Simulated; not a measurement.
Method: DFT PBE, scalar-relativistic, plane waves, PAW. Settings: cutoff 420 eV, Γ-centred meshes spaced at most about 0.3 Å⁻¹, and about 0.25 Å⁻¹ or finer for metals (2π included), Gaussian smearing. No spin polarisation.

Each guess is relaxed in cell and atoms at zero pressure, on a coarse mesh first where it starts far from rest and then on a converged one. The steps can't lower the symmetry of the start, but it can rise. Energies are static (0 K, no zero-point motion).

Two unrelaxed guesses for Ge2Sb2Se:

A.

```xyz
5
Lattice="4.5227 0.0000 0.0000 -2.2614 3.9168 0.0000 0.0000 0.0000 7.5296" Properties=species:S:1:pos:R:3 pbc="T T T"
Ge    0.0000    2.6112    1.9193
Ge    2.2614    1.3056    5.6103
Sb    0.0000    2.6112    4.7708
Sb    2.2614    1.3056    2.7588
Se    0.0000    0.0000    0.0000
```

B.

```xyz
5
Lattice="2.1267 -7.9295 0.0000 2.1267 7.9295 0.0000 0.0000 0.0000 4.0781" Properties=species:S:1:pos:R:3 pbc="T T T"
Ge    2.1267   -2.1781    2.0391
Ge    2.1267    2.1781    2.0391
Sb    2.1267   -4.7047    0.0000
Sb    2.1267    4.7047    0.0000
Se    0.0000    0.0000    0.0000
```

Task: Where do they end, and which end is lower?

Result: A ends lower, by 122 meV/atom. A: P-3m1 at 26.7 Å³/atom → P-3m1 at 24.8 Å³/atom; B: Cmmm at 27.5 Å³/atom → Cmmm at 24.2 Å³/atom. Counting Ge or Sb atoms around Se (for each partner element, those within 1.25 times its shortest distance or 1.15 times the sum of covalent radii, where it is the nearest in units of that sum or under 1.3; the shortest distance is added where it exceeds 1.18 times the sum of covalent radii), the end of A has Se 6 from 2.9 Å and the end of B has Se 8 from 2.9 Å. The end of B holds Sb–Sb chains (shortest 2.96 Å); in the end of A the shortest Sb–Sb distance is 3.13 Å, near bonding range too. End of A. Conventional cell: a = 4.013 Å, c = 8.899 Å. Around Ge lie 3 Se at 2.86 Å and 3 Sb at 2.89 Å; Sb has 3 Ge at 2.89 Å and 3 Sb at 3.13 Å; around Se lie 6 Ge at 2.86 Å. End of B. Conventional cell: a = 3.786 Å, b = 18.866 Å, c = 3.388 Å. Ge is surrounded by 4 Se at 2.95 Å, 1 Ge at 3.00 Å, 4 Sb at 3.29 Å, 2 Ge at 3.39 Å and 2 Ge at 3.79 Å; Sb is surrounded by 2 Sb at 2.96 Å, 4 Ge at 3.29 Å, 2 Sb at 3.39 Å, 1 Se at 3.58 Å and 2 Sb at 3.79 Å; around Se lie 8 Ge at 2.95 Å, 2 Se at 3.39 Å, 2 Sb at 3.58 Å and 2 Se at 3.79 Å.

Ends held by symmetry can be saddle points. Neither end is the lowest form computed: that has space group Cmc2_1 (No. 36) and lies 93 meV/atom below the better end. Even the lowest of the cells shown lies +0.10 eV/atom against the elements. These runs have no spin–orbit coupling, which can matter for Sb. Some structure types and database cells were kept out of the candidates from the start, so a known form may be missing.
